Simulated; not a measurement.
TePd: levels along high-symmetry lines

```
Pd Te
1.0
     0.00000    3.02540    3.02540
     3.02540    0.00000    3.02540
     3.02540    3.02540    0.00000
Pd Te
1 1
Direct
  0.00000 0.00000 0.00000
  0.25000 0.25000 0.25000
```

Atoms are numbered in the order listed.

The structure comes from a relaxation in the same program, started in the zincblende type, and has space group F-43m. Whether it is a known phase or the ground state wasn't checked.

Spin polarisation is left out, and whether a magnetic state lies lower isn't shown here.

Computed with DFT, PBE, all-electron LAPW, Dirac equation with spin-orbit coupling.

Numerical set-up: a Γ-centred 11×11×11 k mesh, Fermi–Dirac smearing of 0.08 eV, basis error target 0.25 meV/atom, no spin polarisation.

Points in fractions of the reciprocal vectors of this cell: Γ (0, 0, 0), X (-0.5, -0.5, 0), U (-0.375, -0.375, 0.25), K (-0.375, 0, 0.375), L (0, 0, 0.5), W (-0.5, -0.25, 0.25). The path joins them by straight lines in the order Γ–X–U–K–Γ–L–W–X; legs that retrace an earlier one aren't tabulated. Energies are in eV from the Fermi level.

Problem. List the levels at W between -8 and 6 eV.

Solution. -4.48, -4.35, -4.31, -3.94, -3.56, -3.48, -2.86, -2.57, -2.38, -2.26, -2.00, -1.95, -1.88, -1.83, -0.70, -0.67.

Problem. List the levels at U between -8 and 6 eV.

Solution. -4.68, -4.68, -3.87, -3.76, -3.56, -3.48, -2.98, -2.74, -2.63, -2.44, -2.07, -2.02, -1.37, -1.29, -0.48, -0.41, 4.55 (×2).

Problem. List the levels at K between -8 and 6 eV.

Solution. -4.68, -4.68, -3.87, -3.76, -3.56, -3.48, -2.98, -2.74, -2.63, -2.44, -2.07, -2.02, -1.37, -1.29, -0.48, -0.41, 4.55 (×2).

Problem. What is the band gap?

Solution. none: bands cross the Fermi level, a metal.

Time and hardware: the run behind this (2 atoms in its input) needed 6.3 min of wall time on one thread (processor not recorded). Command: `dft run input.yaml --threads 1 --pin off --max-ram 2048MiB --backend cpu --events-out ev --progress --plain --runs-dir out`. The program was a development build.
